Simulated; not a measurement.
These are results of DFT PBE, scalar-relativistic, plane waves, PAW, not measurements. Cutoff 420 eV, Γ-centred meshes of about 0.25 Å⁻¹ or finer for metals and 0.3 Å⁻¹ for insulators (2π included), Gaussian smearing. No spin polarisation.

All energies are static (0 K, no zero-point motion).

Two relaxed structures of HfSnGeAu₃:

A.

```xyz
6
Lattice="5.4612 0.0000 0.0000 -2.7306 4.7296 0.0000 0.0000 0.0000 5.4307" Properties=species:S:1:pos:R:3 pbc="T T T"
Hf    0.0000    0.0000    4.2862
Sn    2.7306    1.5765    0.3750
Ge    0.0000    0.0000    1.5532
Au    1.3512    2.3729    3.2064
Au    0.0000    4.7133    3.2064
Au   -1.3512    2.3729    3.2064
```

B.

```xyz
6
Lattice="5.5720 0.0000 0.0000 -2.7860 4.8255 0.0000 0.0000 0.0000 4.7798" Properties=species:S:1:pos:R:3 pbc="T T T"
Hf    0.0000    0.0000    0.0000
Sn    2.7860    1.6085    0.0000
Ge    0.0000    3.2170    0.0000
Au    1.3968    4.0234    2.3899
Au   -1.3968    4.0234    2.3899
Au    0.0000    1.6041    2.3899
```

Question: Which is lower in energy, and by how much?

Answer: They are level within the accuracy (4 meV/atom apart, with A the lower in these runs). A has space group P3m1 (No. 156), 23.4 Å³/atom and no gap on its mesh; B has space group P-6m2 (No. 187), 21.4 Å³/atom and no gap. Counting Au, Hf or Sn atoms around Ge (for each partner element, those within 1.25 times its shortest distance or 1.15 times the sum of covalent radii, where it is the nearest in units of that sum or under 1.3; a plus sign parts groups by distance over the sum of covalent radii), A has Ge 2+9 and B has Ge 12. In A, Hf has 2 Ge at 2.70–2.73 Å, 6 Au at 2.94 Å and 3 Sn at 3.50 Å; Sn is surrounded by 3 Au at 3.05 Å, 3 Au at 3.25 Å, 3 Ge at 3.37 Å and 3 Hf at 3.50 Å; around Ge lie 2 Hf at 2.70–2.73 Å, 6 Au at 3.19 Å and 3 Sn at 3.37 Å; Au is surrounded by 4 Au at 2.70–2.76 Å, 2 Hf at 2.94 Å, 1 Sn at 3.05 Å, 2 Ge at 3.19 Å and 1 Sn at 3.25 Å. In B, Hf is surrounded by 6 Au at 2.88 Å, 3 Ge at 3.22 Å and 3 Sn at 3.22 Å; Sn is surrounded by 3 Ge at 3.22 Å, 3 Hf at 3.22 Å and 12 Au at 3.67 Å; Ge is surrounded by 6 Au at 2.88 Å, 3 Hf at 3.22 Å and 3 Sn at 3.22 Å; Au is surrounded by 4 Au at 2.78–2.79 Å, 2 Hf at 2.88 Å, 2 Ge at 2.88 Å and 4 Sn at 3.67 Å. Both come from trial cells of a structure search.

The k mesh leaves some 4 meV/atom of noise in the energy of each metallic cell. These runs have no spin–orbit coupling, which can matter for Au and Hf. Cells relaxed within their symmetry can be saddle points.

Wall-clock times, where recorded: PBE cell relaxation (2 runs, 6 atoms), 3.1 to 4 min each on one thread; PBE phonon run, 15 min on 3 threads. They ran on Arm Neoverse V1. Launch command of the longest: `dft run input.yaml --threads 3 --pin off --max-ram 7680MiB --backend cpu --events-out ev --progress --plain --runs-dir out`. Each time covers all that its run computed. The hosts were shared with other jobs. The program was a development build.
